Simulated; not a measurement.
# AlGa3N4: the cost of one run

The runs shown are made with an electronic-structure code. PAW datasets, plane waves, zero pressure. Spin-unpolarised throughout. Whether this structure exists isn't addressed.

### Step 1. The structure to begin with

This is the cell as the run starts from it, not yet at rest; its lengths are not the crystal's.

Space group P-43m (No. 215), cubic; conventional cell a = 4.185 Å, 9.16 Å³ an atom. Around Al lie 4 N at 1.81 Å; around N lie 1 Al at 1.81 Å and 3 Ga at 1.81 Å; around Ga lie 4 N at 1.81 Å.

The structure in full:

```cif
data_structure
_symmetry_space_group_name_H-M 'P-43m'
_symmetry_Int_Tables_number 215
_cell_length_a 4.1853
_cell_length_b 4.1853
_cell_length_c 4.1853
_cell_angle_alpha 90.000
_cell_angle_beta 90.000
_cell_angle_gamma 90.000
_cell_volume 73.31
loop_
_atom_site_label
_atom_site_type_symbol
_atom_site_symmetry_multiplicity
_atom_site_Wyckoff_symbol
_atom_site_fract_x
_atom_site_fract_y
_atom_site_fract_z
_atom_site_occupancy
Al1 Al 1 a 0.00000 0.00000 0.00000 1
N1 N 4 e 0.25000 0.25000 0.25000 1
Ga1 Ga 3 c 0.50000 0.50000 0.00000 1
```

### Step 2. PBE: cell and atoms

input.yaml

```yaml
crystal:
  lattice:
    - [4.1853275714, 0.0, 0.0]
    - [0.0, 4.1853275714, 0.0]
    - [0.0, 0.0, 4.1853275714]
  atoms:
    - { symbol: Al, position: [0.0, 0.0, 0.0] }
    - { symbol: "N", position: [0.25, 0.25, 0.25] }
    - { symbol: Ga, position: [0.5, 0.5, 0.0] }
    - { symbol: "N", position: [0.75, 0.75, 0.25] }
    - { symbol: Ga, position: [0.5, 0.0, 0.5] }
    - { symbol: "N", position: [0.75, 0.25, 0.75] }
    - { symbol: Ga, position: [0.0, 0.5, 0.5] }
    - { symbol: "N", position: [0.25, 0.75, 0.75] }
kpoints:
  mp_grid: { grid: [6, 6, 6] }
hamiltonian:
  xc: pbe
scf:
  occupations: { method: fermi_dirac, width: 0.02 }
relax:
  f_tol: 0.005
  cell: {}
```

Run with:

```bash
dft run input.yaml --threads 4 --pin off --max-ram 6451MiB --backend cpu --events-out ev --progress --plain --runs-dir out
```

What time and memory should one allow on 4 threads of Arm Neoverse V2, shared host?

About 13 s, with a peak of 0.38 GiB.
